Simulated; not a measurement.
Method: DFT PBE, scalar-relativistic, plane waves, PAW. All cells share a 420 eV cutoff and Γ-centred k meshes spaced about 0.3 Å⁻¹ or finer (0.25 for metals, 2π included). Collinear spin where magnetic atoms keep a moment.

Temperature and zero-point effects are left out.

Two forms of Li2RuBr3 were relaxed alike.

A. (no moments)

Space group I4/mmm (No. 139). a = 3.816 Å, b = 3.816 Å, c = 16.305 Å, α = 90.00°, β = 90.00°, γ = 90.00°
```csv
atom,site,symmetry,x,y,z
Li,4e,4mm,0.0000,0.0000,0.3417
Ru,2a,4/mmm,0.0000,0.0000,0.0000
Br,4e,4mm,0.5000,0.5000,0.3400
Br,2b,4/mmm,0.5000,0.5000,0.0000
```

B. (no moments)

Space group P3m1 (No. 156). a = 3.870 Å, b = 3.870 Å, c = 10.089 Å, α = 90.00°, β = 90.00°, γ = 120.00°
```csv
atom,site,symmetry,x,y,z
Li,1a,3m.,0.0000,0.0000,0.1243
Li,1a,3m.,0.0000,0.0000,0.7876
Ru,1a,3m.,0.0000,0.0000,0.4776
Br,1c,3m.,0.6667,0.3333,0.5718
Br,1c,3m.,0.6667,0.3333,0.9208
Br,1b,3m.,0.3333,0.6667,0.2465
```

Question: Which would you expect to be lower, and how large is the difference?

Answer: A is lower, by 32 meV/atom. A has space group I4/mmm (No. 139), 19.8 Å³/atom and no gap on its mesh; B has space group P3m1 (No. 156), 21.8 Å³/atom and no gap. Counting Br atoms around Li and Ru (those within 1.25 times the shortest such distance or 1.15 times the sum of covalent radii; a plus sign parts nearer from farther groups), A has Li 5+1, Ru 6 and B has Li 3+3, Ru 3. The denser one is the lower, and pressure would at first widen the difference. Both come from trial cells of a structure search.

In P3m1 an odd number of electrons in the primitive cell allows no gap without spin; a larger cell or a magnetic state could open one. Trial moments fell under 0.15 μB along the way in I4/mmm; another start might hold them. Cells relaxed within their symmetry can be saddle points.

Run times: 3 of the runs behind this (PBE cell relaxation; inputs of 6 atoms) took 1.7 to 11 min of wall time each, on one thread of Arm Neoverse N1. Launch command: `dft run input.yaml --threads 1 --pin off --max-ram 2560MiB --backend cpu --events-out ev --progress --plain --runs-dir out`. The hosts were shared with other jobs. The program was a development build.
